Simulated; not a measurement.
Be3CdO4: from a guess to a relaxed structure

Method: DFT PBE, scalar-relativistic, plane waves, PAW. Cutoff 420 eV, Gaussian smearing, Γ-centred meshes. Cell and atoms relax first on a coarse mesh, the cell is then made exact in the group found at 0.06 to 0.08 Å, and last on a converged mesh; the steps can't lower the symmetry of their start. No spin polarisation.

This trial cell of Be3CdO4 was written down by chemical analogy (I-42m, No. 121). Its size is a guess.

```
CELL_PARAMETERS angstrom
-2.14000 2.14000 4.28000
2.14000 -2.14000 4.28000
2.14000 2.14000 -4.28000
ATOMIC_POSITIONS crystal
Be 0.25000 0.75000 0.50000
Be 0.75000 0.25000 0.50000
Be 0.50000 0.50000 0.00000
Cd 0.00000 0.00000 0.00000
O 0.42000 0.86000 0.00000
O 0.86000 0.42000 0.00000
O 0.14000 0.14000 0.56000
O 0.58000 0.58000 0.44000
```

The zero of energy is the elements' standard structures at the same level (O₂ as a molecule); no fitted shifts are applied.

Task: Which structure results?

Result: The symmetry stays I-42m (No. 121). The volume per atom shrinks by 8.6 %, from 9.8 to 9.0 Å³. The shortest distance goes from 1.79 Å (Be–O) to 1.68 Å (Be–O). Conventional cell: a = 4.251 Å, c = 7.928 Å. Be on a site of symmetry -4 has 4 O at 1.74 Å; around Be on a site of symmetry -42m lie 4 O at 1.68 Å; Cd is surrounded by 4 O at 2.12 Å; O has 3 Be at 1.68–1.74 Å and 1 Cd at 2.12 Å.

```
Be Cd O
1.0
    -2.12540    2.12540    3.96403
     2.12540   -2.12540    3.96403
     2.12540    2.12540   -3.96403
Be Cd O
3 1 4
Cartesian
  2.1254 0.0000 1.9820
  0.0000 2.1254 1.9820
  0.0000 0.0000 3.9640
  0.0000 0.0000 0.0000
  0.8686 -0.8686 5.1135
  -0.8686 0.8686 5.1135
  1.2568 1.2568 -1.1495
  0.8686 0.8686 2.8145
```

Task: How does it come out in energy, and is it a metal?

Result: The formation energy is −2.087 eV/atom. The gap on the 8×8×8 mesh of the 8-atom cell is 3.00 eV.

The last run used Gaussian smearing of 0.02 eV. Kohn–Sham gaps at this level usually fall short of measured ones. Symmetry constrained the relaxation, so the result can be a saddle point. Another cell of the same search, in Ama2, lies 111 meV/atom lower, so this cell isn't the stable form at this level.

Time and hardware: 3 of the runs behind this (PBE cell relaxation; inputs of 8 to 16 atoms) took 9 to 95 s of wall time each, on one thread of Intel Xeon 6975P-C (Granite Rapids). Launch command: `dft run input.yaml --threads 1 --pin off --max-ram 2560MiB --backend cpu --events-out ev --progress --plain --runs-dir out`. The hosts were shared with other jobs. The program was a development build.
